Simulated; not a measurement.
Theory: DFT PBE, scalar-relativistic, plane waves, PAW. All cells share a 420 eV cutoff and Γ-centred k meshes spaced at most about 0.3 Å⁻¹ (about 0.25 or finer for metals, 2π included). Spin is collinear.

All energies are static (0 K, no zero-point motion).

Two forms of V2Te6Mo were relaxed alike.

A. (opposed, unequal moments (V +0.8, Mo -0.7 μB) on the magnetic atoms, averaged by element; signs in the order of the file + + 0 0 0 0 0 0 −)

```xyz
9
Lattice="6.1820 0.0000 0.0000 -3.0910 5.3538 0.0000 0.0000 0.0000 7.8394" Properties=species:S:1:pos:R:3 pbc="T T T"
V     0.0000    3.5692    0.0000
V     3.0910    1.7846    0.0000
Te    4.0844    0.0000    6.0644
Te    1.0488    1.8165    6.0644
Te   -2.0422    3.5372    6.0644
Te    2.0976    0.0000    1.7750
Te   -1.0488    1.8165    1.7750
Te    2.0422    3.5372    1.7750
Mo    0.0000    0.0000    0.0000
```

B. (parallel moments up to 0.9 μB)

```xyz
9
Lattice="3.5760 0.0000 0.0000 -1.7880 3.0969 0.0000 0.0000 0.0000 22.5474" Properties=species:S:1:pos:R:3 pbc="T T T"
V     0.0000    0.0000   14.9890
V     0.0000    0.0000    7.5584
Te    1.7880    1.0323   20.7199
Te    1.7880    1.0323    5.8165
Te    1.7880    1.0323   13.2477
Te    0.0000    2.0646   16.7309
Te    0.0000    2.0646    1.8276
Te    0.0000    2.0646    9.2997
Mo    0.0000    0.0000    0.0000
```

Task: Which arrangement of the elements on these sites is preferred, and by what margin?

Result: A is lower, by 6 meV/atom. The two share one framework of sites and differ in which element sits where. A has space group P-31m (No. 162), 28.8 Å³/atom and no gap on its mesh; B has space group P-3m1 (No. 164), 27.7 Å³/atom and no gap. Counting Te atoms around Mo and V (those within 1.25 times the shortest such distance or 1.15 times the sum of covalent radii), A and B both have V 6, Mo 6. Their magnetic states differ too, which can make part of the margin. Both come from invented guesses.

For metals, differences of a few meV/atom aren't resolved. No dispersion correction is applied, so the spacing and binding between layers, chains or molecules are poorly described (P-31m, P-3m1), and this can change margins and order among such cells. Spin–orbit coupling, which can matter for Te, is left out. The magnetic state reached may not be the lowest. Cells relaxed within their symmetry can be saddle points.
